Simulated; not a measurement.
Method: DFT PBE, scalar-relativistic, plane waves, PAW. Cutoff 420 eV, Γ-centred meshes of about 0.25 Å⁻¹ or finer for metals and 0.3 Å⁻¹ for insulators (2π included), Gaussian smearing. No spin polarisation.

Temperature and zero-point effects are left out.

Compare these two cells of LiHf4O3, each relaxed at this level.

A.

```yaml
crystal:
  lattice:
    - [3.15701, 0.00000, 0.00000]
    - [-1.57850, 2.73405, 0.00000]
    - [0.00000, 0.00000, 13.07143]
  atoms:
    - { symbol: Li, position: [0.00000, 0.00000, 0.00000] }
    - { symbol: Hf, position: [0.66667, 0.33333, 0.61059] }
    - { symbol: Hf, position: [0.33333, 0.66667, 0.38941] }
    - { symbol: Hf, position: [0.66667, 0.33333, 0.19936] }
    - { symbol: Hf, position: [0.33333, 0.66667, 0.80064] }
    - { symbol: O, position: [0.00000, 0.00000, 0.50000] }
    - { symbol: O, position: [0.66667, 0.33333, 0.89986] }
    - { symbol: O, position: [0.33333, 0.66667, 0.10014] }
```

B.

```yaml
crystal:
  lattice:
    - [-3.71522, 3.71522, 2.39274]
    - [3.71522, -3.71522, 2.39274]
    - [3.71522, 3.71522, -2.39274]
  atoms:
    - { symbol: Li, position: [0.00000, 0.00000, 0.00000] }
    - { symbol: Hf, position: [0.58179, 0.21588, 0.79767] }
    - { symbol: Hf, position: [0.78412, 0.58179, 0.36592] }
    - { symbol: Hf, position: [0.21588, 0.41821, 0.63408] }
    - { symbol: Hf, position: [0.41821, 0.78412, 0.20233] }
    - { symbol: O, position: [0.25000, 0.75000, 0.50000] }
    - { symbol: O, position: [0.75000, 0.25000, 0.50000] }
    - { symbol: O, position: [0.50000, 0.50000, 0.00000] }
```

**Question.** Which would you expect to be lower, and how large is the difference?

**Answer.** A is lower, by 177 meV/atom. A has space group P-3m1 (No. 164), 14.1 Å³/atom and no gap on its mesh; B has space group I4/m (No. 87), 16.5 Å³/atom and no gap. Counting O atoms around Hf and Li (those within 1.25 times the shortest such distance or 1.15 times the sum of covalent radii, 1.27 where that leaves under three; the shortest distance is added where it exceeds 1.18 times the sum of covalent radii), A has Li 6, Hf 3 and B has Li 2 from 2.4 Å, Hf 3. The denser one is the lower, and pressure would at first widen the difference. In A, around Li lie 6 O at 2.24 Å, 6 Li at 3.16 Å and 6 Hf at 3.18 Å; Hf on its first site has 3 O at 2.33 Å and 9 Hf at 3.08–3.16 Å; around O on a site of symmetry -3m lie 6 Hf at 2.33 Å; 2 more sites not described. In B, Li has 2 O at 2.39 Å and 8 Hf at 3.25 Å; Hf has 3 O at 2.09–2.20 Å, 2 Hf at 3.11 Å and 2 Li at 3.25 Å; O on a site of symmetry -4 is surrounded by 4 Hf at 2.09 Å and 2 O at 2.39 Å; 1 more site not described. Both come from trial cells of a structure search, whose lowest cell (I4/mmm, 13.7 Å³/atom) lies 31 meV/atom below the lower of the two.

Spin–orbit coupling, which can matter for Hf, is left out. In P-3m1, I4/m an odd number of electrons in the primitive cell allows no gap without spin; a larger cell or a magnetic state could open one. A magnetic state wasn't ruled out in cells without spin, among them I4/m. With atoms moved at random, A came back. B had no clear such test and can be a saddle point. Some candidate types were left out of the draw beforehand, so a known form may be missing.

Run times: 3 of the runs behind this (PBE cell relaxation; inputs of 8 atoms) took 2.1 to 14 min of wall time each, on one thread of Intel Xeon Platinum 8488C (Sapphire Rapids). Launch command: `dft run input.yaml --threads 1 --pin off --max-ram 2560MiB --backend cpu --events-out ev --progress --plain --runs-dir out`. The hosts were shared, and the program was a development build.
